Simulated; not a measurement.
Computed with DFT PBE, scalar-relativistic, plane waves, PAW. Settings: cutoff 420 eV, Γ-centred meshes spaced at most about 0.3 Å⁻¹, and about 0.25 Å⁻¹ or finer for metals (2π included), Gaussian smearing. No spin polarisation.

All energies are static (0 K, no zero-point motion).

Two relaxed structures of Zr₂Cl:

A. Space group R3m (No. 160), trigonal, a = 3.308 Å, c = 19.583 Å. Zr on its first site is surrounded by 3 Cl at 2.77 Å, 3 Zr at 3.10 Å and 6 Zr at 3.31 Å; around Zr on its second site lie 3 Cl at 2.82 Å, 3 Zr at 3.10 Å and 6 Zr at 3.31 Å; Cl has 6 Zr at 2.77–2.82 Å and 6 Cl at 3.31 Å.

B. Space group P-3m1 (No. 164), trigonal, a = 3.341 Å, c = 15.212 Å. Zr on its first site has 3 Cl at 2.62 Å, 3 Zr at 3.15 Å and 6 Zr at 3.34 Å; Zr on its second site is surrounded by 12 Zr at 3.15–3.34 Å; around Cl lie 3 Zr at 2.62 Å.

**Question.** Which form is favoured at zero pressure, and by what margin per atom?

**Answer.** B is lower, by 234 meV/atom. A has the anti-3R molybdenite type, space group R3m (No. 160), 20.6 Å³/atom and no gap on its mesh; B has space group P-3m1 (No. 164), 24.5 Å³/atom and no gap. Counting Cl atoms around Zr (those within 1.25 times the shortest such distance or 1.15 times the sum of covalent radii, 1.27 where that leaves under three; a plus sign parts nearer from farther groups; the shortest distance is added where it exceeds 1.18 times the sum of covalent radii; a slash parts the counts of unlike sites), A has Zr 3 and B has Zr 3/3+3 from 4.7 Å. Both come from invented guesses.

In R3m an odd number of electrons in the primitive cell allows no gap without spin; a larger cell or a magnetic state could open one. A magnetic state wasn't ruled out in cells without spin, among them R3m. Cells relaxed within their symmetry can be saddle points.
